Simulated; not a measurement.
Level of theory: DFT PBE, scalar-relativistic, plane waves, PAW. All cells share a 420 eV cutoff and Γ-centred k meshes spaced about 0.3 Å⁻¹ or finer (0.25 for metals, 2π included). No spin polarisation.

Relaxed forms of Mg₂CdS₃:

Cell 1.

Space group P-3m1 (No. 164). a = 3.764 Å, b = 3.764 Å, c = 9.234 Å, α = 90.00°, β = 90.00°, γ = 120.00°
```csv
atom,site,symmetry,x,y,z
Mg,2d,3m.,0.3333,0.6667,0.6620
Cd,1a,-3m.,0.0000,0.0000,0.0000
S,2d,3m.,0.6667,0.3333,0.8221
S,1b,-3m.,0.0000,0.0000,0.5000
```

Cell 2.

Space group Cmc2_1 (No. 36). a = 12.279 Å, b = 7.089 Å, c = 6.622 Å, α = 90.00°, β = 90.00°, γ = 90.00°
| atom | site | symmetry | x | y | z |
| --- | --- | --- | --- | --- | --- |
| Mg | 8b | 1 | 0.3319 | 0.1659 | 0.5014 |
| Cd | 4a | m.. | 0.5000 | 0.6704 | 0.5020 |
| S | 4a | m.. | 0.5000 | 0.6759 | 0.1135 |
| S | 8b | 1 | 0.3281 | 0.1609 | 0.1283 |

Cell 3.

Space group I4/mmm (No. 139). a = 3.770 Å, b = 3.770 Å, c = 16.016 Å, α = 90.00°, β = 90.00°, γ = 90.00°
```
atom  site  symmetry       x       y       z
  Mg    4e       4mm  0.0000  0.0000  0.3326
  Cd    2a     4/mmm  0.0000  0.0000  0.0000
   S    4e       4mm  0.0000  0.0000  0.1701
   S    2b     4/mmm  0.5000  0.5000  0.0000
```

Q: How do gap and energy differ between these forms?

A: Gaps on the mesh: 2.56 eV for cell 2, 1.69 eV for cell 1, 1.25 eV for cell 3. Lowest in energy is cell 2; cell 1 lies 57 meV/atom higher and cell 3 lies 63 meV/atom higher. The lowest form also has the widest gap. Counting S atoms around Cd and Mg (those within 1.25 times the shortest such distance or 1.15 times the sum of covalent radii): cell 1 (P-3m1, 18.9 Å³/atom) has Mg 6, Cd 6; cell 2 (Cmc2_1, 24.0 Å³/atom) has Mg 4, Cd 4; cell 3 (I4/mmm, 19.0 Å³/atom) has Mg 6, Cd 6.

Gaps are read on each cell's k mesh and can be smaller between its points; Kohn–Sham gaps at this level usually fall short of measured ones. With atoms moved at random, cell 1 and cell 2 came back. Cell 3 had no clear such test and can be a saddle point. Some types were kept out of the candidates beforehand, so the set may lack a known form.

Wall-clock times, where recorded: PBE cell relaxation (3 runs, 6 to 12 atoms), 24 to 70 s each on one thread; PBE phonon run, 9.5 min on 3 threads. They ran on Intel Xeon 6975P-C (Granite Rapids). Launch command of the longest: `dft run input.yaml --threads 3 --pin off --max-ram 7680MiB --backend cpu --events-out ev --progress --plain --runs-dir out`. This isn't a like-for-like benchmark. The hosts were shared, and the program was a development build.
